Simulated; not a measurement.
The calculation used DFT PBE, scalar-relativistic, plane waves, PAW. Settings: cutoff 420 eV, Γ-centred meshes spaced at most about 0.3 Å⁻¹, and about 0.25 Å⁻¹ or finer for metals (2π included), Gaussian smearing. No spin polarisation.

Each guess is relaxed in cell and atoms at zero pressure, on a coarse mesh first where it starts far from rest and then on a converged one. The steps can't lower the symmetry of the start, but it can rise. Energies are static (0 K, no zero-point motion).

Two unrelaxed guesses for PtSeS4:

A.

```cif
data_structure
_symmetry_space_group_name_H-M 'P-6m2'
_symmetry_Int_Tables_number 187
_cell_length_a 5.8273
_cell_length_b 5.8273
_cell_length_c 4.8140
_cell_angle_alpha 90.000
_cell_angle_beta 90.000
_cell_angle_gamma 120.000
_cell_volume 141.57
loop_
_atom_site_label
_atom_site_type_symbol
_atom_site_symmetry_multiplicity
_atom_site_Wyckoff_symbol
_atom_site_fract_x
_atom_site_fract_y
_atom_site_fract_z
_atom_site_occupancy
Pt1 Pt 1 a 0.00000 0.00000 0.00000 1
Se1 Se 1 e 0.66667 0.33333 0.00000 1
S1 S 1 c 0.33333 0.66667 0.00000 1
S2 S 3 k 0.16599 0.33199 0.50000 1
```

B.

```cif
data_structure
_symmetry_space_group_name_H-M 'I-42m'
_symmetry_Int_Tables_number 121
_cell_length_a 5.7896
_cell_length_b 5.7896
_cell_length_c 7.4125
_cell_angle_alpha 90.000
_cell_angle_beta 90.000
_cell_angle_gamma 90.000
_cell_volume 248.46
loop_
_atom_site_label
_atom_site_type_symbol
_atom_site_symmetry_multiplicity
_atom_site_Wyckoff_symbol
_atom_site_fract_x
_atom_site_fract_y
_atom_site_fract_z
_atom_site_occupancy
Pt1 Pt 2 b 0.00000 0.00000 0.50000 1
Se1 Se 2 a 0.00000 0.00000 0.00000 1
S1 S 8 i 0.16832 0.16832 0.86618 1
```

Question: Which guess leads to the lower structure, and by how much?

Answer: B ends lower, by 265 meV/atom. A: P-6m2 at 23.6 Å³/atom → P-6m2 at 19.7 Å³/atom; B: I-42m at 20.7 Å³/atom → I-42m at 30.7 Å³/atom. The shortest distance is 2.42 Å (Pt–S) in the end of A and 2.24 Å (Pt–S) in the end of B. End of A. Conventional cell: a = 6.561 Å, c = 3.173 Å. Pt is surrounded by 6 S at 2.42 Å; Se is surrounded by 2 Se at 3.17 Å, 15 S at 3.64–3.79 Å and 3 Pt at 3.79 Å; around S on a site of symmetry -6m2 lie 6 S at 2.52 Å; 1 more site not described. End of B. Conventional cell: a = 5.779 Å, c = 11.014 Å. Pt has 4 S at 2.24 Å; Se is surrounded by 4 S at 2.40 Å; S is surrounded by 1 Pt at 2.24 Å and 1 Se at 2.40 Å.

Ends held by symmetry can be saddle points. Neither end is the lowest form computed: that has space group P-3m1 (No. 164) and lies 0.41 eV/atom below the better end. Even the lowest of the cells shown lies +0.37 eV/atom against the elements. No dispersion correction is applied, so the spacing and binding between layers, chains or molecules are poorly described (I-42m), and this can change margins and order among such cells. These runs have no spin–orbit coupling, which can matter for Pt. Some types were kept out of the candidates beforehand, so the set may lack a known form.
